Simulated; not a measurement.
Put Hf₃H in P6_322 (No. 182): Hf on 6g; H on 2c. The guess for Hf₃H was proposed by analogy with related compounds.

Theory: DFT PBE, scalar-relativistic, plane waves, PAW. Cutoff 420 eV, Γ-centred mesh, Gaussian smearing, no spin polarisation.

The zero of energy is the elements' standard structures at the same level (H₂ as a molecule); no fitted shifts are applied.

Problem. Which cell and coordinates does it relax to?

Solution.

Space group P6_322 (No. 182). a = 5.589 Å, b = 5.589 Å, c = 5.117 Å, α = 90.00°, β = 90.00°, γ = 120.00°
```
atom  site  symmetry       x       y       z
  Hf    6g       .2. 0.0000  0.6717  0.5000
   H    2c       3.2  0.6667  0.3333  0.7500
```

Around Hf lie 2 H at 2.27 Å and 12 Hf at 3.15–3.25 Å; around H lie 6 Hf at 2.27 Å. Another local minimum with the same sites may exist.

Problem. Where does its energy lie, and is it a metal?

Solution. The formation energy is −0.06 eV/atom. The gap on the 6×6×6 mesh of the 8-atom cell is 0 eV (a metal).

The last run used Gaussian smearing of 0.10 eV. These runs have no spin–orbit coupling, which can matter for Hf. With hydrogen, zero-point motion can shift formation energies by some tens of meV/atom. Symmetry constrained the relaxation, so the result can be a saddle point. Another cell of the same search, in P-3m1, lies 76 meV/atom lower, so this cell isn't the stable form at this level.

Timing: 3 of the runs behind this (PBE cell relaxation; inputs of 8 atoms) needed 58 s to 3.2 min of wall time each, on one thread of Intel Xeon at 2.7 GHz. Launch command: `dft run input.yaml --threads 1 --pin off --max-ram 2560MiB --backend cpu --events-out ev --progress --plain --runs-dir out`. The hosts were shared with other jobs. The program was a development build.
